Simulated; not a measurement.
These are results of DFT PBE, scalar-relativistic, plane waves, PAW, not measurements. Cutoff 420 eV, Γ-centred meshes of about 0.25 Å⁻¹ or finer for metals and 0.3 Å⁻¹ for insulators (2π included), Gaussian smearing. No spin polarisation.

Structures of Sn2Pb, relaxed with PBE:

A.

```
Sn Pb
1.0
    -2.01127    2.01127    5.43987
     2.01127   -2.01127    5.43987
     2.01127    2.01127   -5.43987
Sn Pb
2 1
Direct
  0.32201 0.32201 0.00000
  0.67799 0.67799 0.00000
  0.00000 0.00000 0.00000
```

B.

```
Sn Pb
1.0
     5.55122    0.00000    0.00000
    -2.77561    4.80750    0.00000
     0.00000    0.00000    3.27330
Sn Pb
2 1
Direct
  0.33333 0.66667 0.50000
  0.66667 0.33333 0.50000
  0.00000 0.00000 0.00000
```

With PBE the energies per atom relative to A are: B −26 meV.

Task: Does r2SCAN, as single points on these cells at 500 eV, keep the order?

Result: The order stays B < A.

```
cell   group  coarse PBE screen (meV/atom, to 10)  PBE, fine mesh (meV/atom)  r2SCAN at the PBE cell (meV/atom)  r2SCAN pressure (GPa)  gap PBE (eV)  gap r2SCAN (eV)
   A  I4/mmm                                    0                          0                                  0                   -1.1          0.00             0.00
   B  P6/mmm                                  -10                        -26                                -37                   -1.2          0.00             0.00
```

Energies count from A, gaps are read on the mesh, and pressure is positive in compression.

Even the lowest cell shown lies +0.03 eV/atom against the elements' standard structures at this level. The k mesh leaves some 4 meV/atom of noise in the energy of each metallic cell. These runs have no spin–orbit coupling, which can matter for Pb. Cells relaxed within their symmetry can be saddle points.

Wall-clock times, where recorded: r2SCAN single point (2 runs, 3 atoms), 6.8 to 18 s each on one thread; PBE cell relaxation (2 runs, 3 atoms), 12 to 78 s each on one thread; PBE phonon run, 73 s on 3 threads. They ran on AMD EPYC 9R45 (Zen 5). Launch command of the longest: `dft run input.yaml --threads 1 --pin off --max-ram 2560MiB --backend cpu --events-out ev --progress --plain --runs-dir out`. This isn't a like-for-like benchmark. The hosts were shared, so the times are rough. The program was a development build.
